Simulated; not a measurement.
## Trial structures of GeBiO4: starts and ends

Theory: DFT PBE, scalar-relativistic, plane waves, PAW. All cells share a 420 eV cutoff and Γ-centred k meshes spaced at most about 0.3 Å⁻¹ (about 0.25 or finer for metals, 2π included). No spin polarisation in the final relaxations.

Each guess was relaxed in cell and atoms at zero pressure, within the symmetry of its start. All energies are static (0 K, no zero-point motion). Coordination counts O atoms around Bi and Ge (those within 1.25 times the shortest such distance or 1.15 times the sum of covalent radii; a plus sign parts nearer from farther groups; the shortest distance is added where it is long for a bond).

```
guess     made from  start group  V start (Å³/atom)  end group  V end (Å³/atom)  coordination at the end  gap on mesh (eV)  E over the lowest end (meV/atom)
    1  CeGaNi4 type        P-6m2               14.1      P-6m2             14.4   Ge 15 from 3.2 Å, Bi 6                 0                              1391
    2   RbAlF4 type       P4/mmm               11.7     P4/mmm             17.5  Ge 8 from 3.0 Å, Bi 4+2                 0                               884
    3   NaErF4 type       P4/mmm               11.9     P4/mmm             11.7               Ge 8, Bi 8                 0                                 0
    4   random cell       P6/mmm               16.1     P6/mmm             14.6    Ge 6 from 2.3 Å, Bi 6                 0                               957
    5  GdAlNi4 type         Cmmm               14.5          ?                ?                        ?                 ?                                 ?
```

Guess 5 as it starts:

```
Ge Bi O
1.0
     2.53073   -4.24901    0.00000
     2.53073    4.24901    0.00000
     0.00000    0.00000    4.03708
Ge Bi O
1 1 4
Direct
  0.00000 0.00000 0.50000
  0.50000 0.50000 0.00000
  0.16832 0.83168 0.00000
  0.83168 0.16832 0.00000
  0.00000 0.50000 0.50000
  0.50000 0.00000 0.50000
```

Question: Fill in the missing row: what does this guess relax into, and where does it rank?

Answer: It ends in space group Cmmm (No. 65), with a = 5.268 Å, b = 5.888 Å, c = 4.795 Å, 12.4 Å³/atom and no gap. It lies 0.43 eV/atom over the lowest end, above guess 3 and below guess 2. Counting O atoms around Bi and Ge, this end has Ge 4, Bi 2 and the lowest (guess 3) has Ge 8, Bi 8.

```xyz
6
Lattice="2.6338 -2.9441 0.0000 2.6338 2.9441 0.0000 0.0000 0.0000 4.7953" Properties=species:S:1:pos:R:3 pbc="T T T"
Ge    0.0000    0.0000    2.3976
Bi    2.6338    0.0000    0.0000
O     2.6338    2.0742    0.0000
O     2.6338   -2.0742    0.0000
O     1.3169    1.4721    2.3976
O     1.3169   -1.4721    2.3976
```

Energies over the elements count from the elements' standard structures at the same level (O₂ as a molecule), with no fitted energy shifts.

Question: Is the lowest end bound against the elements?

Answer: Yes: its formation energy is −0.77 eV/atom. It lies below the elements, which doesn't yet make it stable against other compounds or structures.

No dispersion correction is applied, so the spacing and binding between layers, chains or molecules are poorly described (Cmmm), and this can change margins and order among such cells. Spin–orbit coupling, which can matter for Bi, is left out. In P4/mmm at 11.7 Å³/atom, Cmmm, P4/mmm at 17.5 Å³/atom, P6/mmm, P-6m2 an odd number of electrons in the primitive cell allows no gap without spin; a larger cell or a magnetic state could open one. A magnetic state wasn't ruled out in cells without spin, among them P6/mmm, P-6m2. Cells relaxed within their symmetry can be saddle points. A lower structure may well exist outside this small set. Some structure types and database cells were kept out of the candidates from the start, so a known form may be missing.

Time and hardware: 5 of the runs behind this (PBE cell relaxation; inputs of 6 atoms) took 53 s to 7.6 min of wall time each (median 4 min), on one thread of Arm Neoverse V1. Launch command: `dft run input.yaml --threads 1 --pin off --max-ram 2560MiB --backend cpu --events-out ev --progress --plain --runs-dir out`. The hosts were shared, and the program was a development build.
